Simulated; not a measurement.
## Relaxing InO3

Level of theory: DFT PBE, scalar-relativistic, plane waves, PAW. Cutoff 420 eV, Γ-centred k mesh, Gaussian smearing, collinear spin, first started from parallel moments.

The start puts InO3 on the BiF3 (D0_3) structure type (Fm-3m, No. 225), with In in place of Bi, O in place of F, at a guessed volume.

```xyz
4
Lattice="0.0000 2.9913 2.9913 2.9913 0.0000 2.9913 2.9913 2.9913 0.0000" Properties=species:S:1:pos:R:3 pbc="T T T"
In    0.0000    0.0000    0.0000
O     2.9913    2.9913    2.9913
O     1.4957    1.4957    1.4957
O     4.4870    4.4870    4.4870
```

Cell and atoms relax at zero pressure; the relaxation can't lower the symmetry of the start. After a coarse first stage the cell is made exact in the group found at 0.06 Å.

Energies over the elements count from the elements' standard structures at the same level (O₂ as a molecule), with no empirical corrections.

Q: Describe the relaxed structure.

A: It keeps Fm-3m (No. 225). The result has the BiF3 (D0_3) structure. Conventional cell: a = 5.501 Å. In has 8 O at 2.38 Å and 6 O at 2.75 Å; O on Wyckoff site b (1 atom of the primitive cell) has 8 O at 2.38 Å and 6 In at 2.75 Å; O on Wyckoff site c (2 atoms of the primitive cell) has 4 In at 2.38 Å, 4 O at 2.38 Å and 6 O at 2.75 Å.

```cif
data_structure
_symmetry_space_group_name_H-M 'Fm-3m'
_symmetry_Int_Tables_number 225
_cell_length_a 5.5005
_cell_length_b 5.5005
_cell_length_c 5.5005
_cell_angle_alpha 90.000
_cell_angle_beta 90.000
_cell_angle_gamma 90.000
_cell_volume 166.42
loop_
_atom_site_label
_atom_site_type_symbol
_atom_site_symmetry_multiplicity
_atom_site_Wyckoff_symbol
_atom_site_fract_x
_atom_site_fract_y
_atom_site_fract_z
_atom_site_occupancy
In1 In 4 a 0.00000 0.00000 0.00000 1
O1 O 4 b 0.50000 0.00000 0.00000 1
O2 O 8 c 0.25000 0.75000 0.75000 1
```

Q: What are its volume, energy, gap and moment?

A: The volume per atom is 10.40 Å³ and the density is 6.50 g/cm³. The energy over the elements is 0.14 eV/atom, the gap on the 14×14×14 mesh is 0 eV (a metal) and the net moment per atom is 0.75 μB. The largest site moment is 1.57 μB.

The final run used a 14×14×14 mesh on its 4-atom cell and 0.10 eV smearing. For metals, differences of a few meV/atom aren't resolved. Symmetry constrained the relaxation, so the result can be a saddle point.

Cost: 3 runs of about 1.3 core-minutes in all, on Intel Xeon Platinum 8259CL (Skylake/Cascade Lake) (shared hosts).